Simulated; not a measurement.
The calculation used DFT PBE, scalar-relativistic, plane waves, PAW. All cells share a 420 eV cutoff and Γ-centred k meshes spaced at most about 0.3 Å⁻¹ (about 0.25 or finer for metals, 2π included). No spin polarisation.

Each guess is relaxed in cell and atoms at zero pressure, on a coarse mesh first where it starts far from rest and then on a converged one. The steps can't lower the symmetry of the start, but it can rise. Energies are static (0 K, no zero-point motion).

Two unrelaxed guesses for Ga4SbAs:

A.

Space group F-43m (No. 216). a = 7.829 Å, b = 7.829 Å, c = 7.829 Å, α = 90.00°, β = 90.00°, γ = 90.00°
```json
{"atom": "Ga", "site": "16e", "symmetry": ".3m", "x": "0.6258", "y": "0.1258", "z": "0.8742"}
{"atom": "Sb", "site": "4d", "symmetry": "-43m", "x": "0.2500", "y": "0.2500", "z": "0.7500"}
{"atom": "As", "site": "4a", "symmetry": "-43m", "x": "0.0000", "y": "0.0000", "z": "0.0000"}
```

B.

Space group P4/mmm (No. 123). a = 6.169 Å, b = 6.169 Å, c = 3.739 Å, α = 90.00°, β = 90.00°, γ = 90.00°
```csv
atom,site,symmetry,x,y,z
Ga,4l,m2m.,0.2815,0.0000,0.0000
Sb,1a,4/mmm,0.0000,0.0000,0.0000
As,1b,4/mmm,0.0000,0.0000,0.5000
```

Question: Do they relax into the same structure? If not, which is lower?

Answer: No. A ends lower, by 0.68 eV/atom. A: F-43m at 20.0 Å³/atom → F-43m at 21.0 Å³/atom; B: P4/mmm at 23.7 Å³/atom → P4/mmm at 62.1 Å³/atom. The shortest distance is 2.80 Å (Ga–Ga) in the end of A and 2.70 Å (Sb–As) in the end of B. End of A. Conventional cell: a = 7.960 Å. Ga has 6 Ga at 2.80–2.82 Å, 3 As at 3.30 Å and 3 Sb at 3.30 Å; Sb is surrounded by 12 Ga at 3.30 Å and 4 As at 3.45 Å; As is surrounded by 12 Ga at 3.30 Å and 4 Sb at 3.45 Å. End of B. Conventional cell: a = 8.311 Å, c = 5.399 Å. Ga has 1 Sb at 2.75 Å and 1 Ga at 2.81 Å; around Sb lie 2 As at 2.70 Å and 4 Ga at 2.75 Å; around As lie 2 Sb at 2.70 Å.

Ends held by symmetry can be saddle points. Even the lowest of the cells shown lies +0.22 eV/atom against the elements. Spin–orbit coupling, which can matter for Sb, is left out. Some candidate types were left out of the draw beforehand, so a known form may be missing.
